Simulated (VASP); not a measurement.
Ta4N3 (a cell with a defect): relaxation of cell and atoms with PBE

Crystal: Ta4N3 (a cell with a defect).

```
CELL_PARAMETERS angstrom
4.40000 0.00000 0.00000
0.00000 4.40000 0.00000
0.00000 0.00000 4.40000
ATOMIC_POSITIONS crystal
Ta 0.00000 0.00000 0.00000
Ta 0.00000 0.50000 0.50000
Ta 0.50000 0.00000 0.50000
Ta 0.50000 0.50000 0.00000
N 0.50000 0.00000 0.00000
N 0.00000 0.50000 0.00000
N 0.00000 0.00000 0.50000
```

The cell was built by a generator and needn't be a form met in nature.

- Program: VASP 6.6.1
- Task: relaxation of cell and atoms
- Functional: PBE
- Potentials or basis: VASP PAW PBE potentials, release 64 (Ta_pv, N)
- Cutoff: 600 eV
- k mesh: 10 × 10 × 10
- Occupations: methfessel-paxton, width 0.2 eV
- Spin: no spin polarisation
- Further INCAR settings: ALGO = Normal; EDIFF = 1e-07; IBRION = 2; EDIFFG = -0.02; NSW = 40; ISIF = 3

- Relaxed volume: 11.99 Å³/atom
- Relaxed cell: a = 4.378 Å, b = 4.378 Å, c = 4.378 Å, α = 90.00°, β = 90.00°, γ = 90.00°
- Space group after relaxing (to 0.05 Å): Pm-3m (No. 221)
- Energy gained by relaxing: 2.6 meV/atom
- Ionic steps: 3
- Pressure after relaxing: -0.1 GPa
- Band gap on the k mesh: none (metal or under the smearing width)

The path:
```tsv
step	energy change (eV)	largest force (eV/Å)	pressure (GPa)	volume (Å³)
1	0.0000	0.0000	-4.52	85.18
2	0.0834	0.0000	11.67	81.02
3	-0.0184	0.0000	-0.05	83.92
```

Final structure:
```
Ta N
1.0
     4.37808    0.00000    0.00000
     0.00000    4.37808    0.00000
     0.00000    0.00000    4.37808
Ta N
4 3
Direct
  0.00000 0.00000 0.00000
  0.00000 0.50000 0.50000
  0.50000 0.00000 0.50000
  0.50000 0.50000 0.00000
  0.50000 0.00000 0.00000
  0.00000 0.50000 0.00000
  0.00000 0.00000 0.50000
```

Levels at points of the mesh, in eV from the Fermi level:
| k point | band 25 | band 26 | band 27 | band 28 | band 29 | band 30 | band 31 | band 32 | band 33 | band 34 |
| --- | --- | --- | --- | --- | --- | --- | --- | --- | --- | --- |
| (0.00, 0.00, 0.00) | -4.11 | -3.68 | -3.68 | -3.68 | -1.10 | -1.10 | -1.10 | 0.90 | 0.90 | 2.94 |
| (0.50, 0.00, 0.00) | -3.80 | -3.65 | -2.72 | -0.81 | -0.81 | 0.26 | 0.75 | 0.75 | 1.46 | 1.51 |
| (0.50, 0.50, 0.00) | -2.23 | -2.21 | -1.10 | -1.10 | 0.83 | 0.83 | 1.18 | 1.30 | 1.66 | 1.86 |
| (0.50, 0.50, 0.50) | -1.78 | -1.78 | -1.78 | -0.33 | 2.21 | 2.21 | 2.21 | 2.69 | 2.69 | 2.75 |

It took 3.5 min on 4 MPI ranks on Intel(R) Xeon(R) Platinum 8375C CPU @ 2.90GHz (Ice Lake), with other jobs on the host, peak memory 0.31 GiB a rank.

Spin-orbit coupling is left out, which matters for the levels of Ta.
